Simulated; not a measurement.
# How far is this Cd2SeS from the hull?

Computed with an electronic-structure code, DFT PBE, scalar-relativistic, plane waves, PAW. Settings: cutoff 420 eV, Γ-centred meshes spaced at most about 0.3 Å⁻¹ (2π included), Gaussian smearing. No spin polarisation.

Energies over the elements count from the elements' standard structures at the same level, with no fitted energy shifts.

These are static total energies at zero pressure. The reference forms of S and Se are held partly by dispersion forces, which this level lacks.

The competitors are the elements and 5 reference phases of this chemical system (from databases or known types: Cd2SeS, CdS, CdS2, CdSe, CdSe2), relaxed at the same level; other known phases may be missing.

The candidate was reached from: Se and S ordered on zinc blende sites.

```cif
data_structure
_symmetry_space_group_name_H-M 'P 1'
_symmetry_Int_Tables_number 1
_cell_length_a 4.2891
_cell_length_b 4.2891
_cell_length_c 6.0481
_cell_angle_alpha 90.000
_cell_angle_beta 90.000
_cell_angle_gamma 90.000
_cell_volume 111.26
loop_
_atom_site_label
_atom_site_type_symbol
_atom_site_fract_x
_atom_site_fract_y
_atom_site_fract_z
_atom_site_occupancy
Cd1 Cd 0.00000 0.50000 0.23794 1
Cd2 Cd 0.50000 0.00000 0.76206 1
Se1 Se 0.50000 0.50000 0.50000 1
S1 S 0.00000 0.00000 0.00000 1
```

Question: Is it stable, and against what?

Answer: Not stable. Its formation energy is -0.639 eV/atom. The lowest competing mixture at this composition is this:

| phase | space group | source | share of atoms | ΔE_f (eV/atom) |
| --- | --- | --- | --- | --- |
| CdS | P6_3mc (No. 186) | COD | 0.5000 | -0.660 |
| CdSe | F-43m (No. 216) | Materials Project | 0.5000 | -0.633 |

The mixture lies at -0.647 eV/atom, and the candidate lies 8 meV/atom above it (7 meV/atom from unrounded values). The candidate matches no cell in the subsets of the Crystallography Open Database and the Materials Project at hand. Such a margin is small enough for a metastable phase. Checks: phonons real on a 2×2×1 q mesh, imaginary between its points (to 18i cm⁻¹, which can come from the interpolation).
